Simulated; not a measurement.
Method: DFT PBE, scalar-relativistic, plane waves, PAW. Settings: cutoff 420 eV, Γ-centred meshes spaced at most about 0.3 Å⁻¹, and about 0.25 Å⁻¹ or finer for metals (2π included), Gaussian smearing. No spin polarisation.

All energies are static (0 K, no zero-point motion).

Question: Which of these relaxed structures of Ta₂Ru₃ is the lowest in energy?
A.

```
CELL_PARAMETERS angstrom
2.79834 0.00000 0.00000
-1.39917 2.42344 0.00000
0.00000 0.00000 23.11518
ATOMIC_POSITIONS crystal
Ta 0.33333 0.66667 0.32908
Ta 0.33333 0.66667 0.55701
Ta 0.66667 0.33333 0.44299
Ta 0.66667 0.33333 0.67092
Ru 0.33333 0.66667 0.95417
Ru 0.33333 0.66667 0.13676
Ru 0.33333 0.66667 0.77226
Ru 0.66667 0.33333 0.04583
Ru 0.66667 0.33333 0.22775
Ru 0.66667 0.33333 0.86324
```

B.

```
CELL_PARAMETERS angstrom
2.84473 0.00000 0.00000
-1.42236 2.46361 0.00000
0.00000 0.00000 22.22082
ATOMIC_POSITIONS crystal
Ta 0.66667 0.33333 0.10037
Ta 0.66667 0.33333 0.30119
Ta 0.66667 0.33333 0.69881
Ta 0.66667 0.33333 0.89963
Ru 0.33333 0.66667 0.00000
Ru 0.33333 0.66667 0.20113
Ru 0.33333 0.66667 0.40696
Ru 0.33333 0.66667 0.59304
Ru 0.33333 0.66667 0.79887
Ru 0.66667 0.33333 0.50000
```

Answer: B. The other, A, lies 85 meV/atom higher. Forms: B P-6m2; A P-3m1. Counting all near atoms (those within 1.25 times the shortest distance at each site; a plus sign parts nearer from farther groups; a slash parts the counts of unlike sites): B has Ta 12, Ru 12; A has Ta 12/6+6, Ru 12. Both come from invented guesses. Even the lowest of the cells shown lies +0.04 eV/atom against the elements.

Spin–orbit coupling, which can matter for Ta, is left out. Cells relaxed within their symmetry can be saddle points. Some candidate types were left out of the draw beforehand, so a known form may be missing.
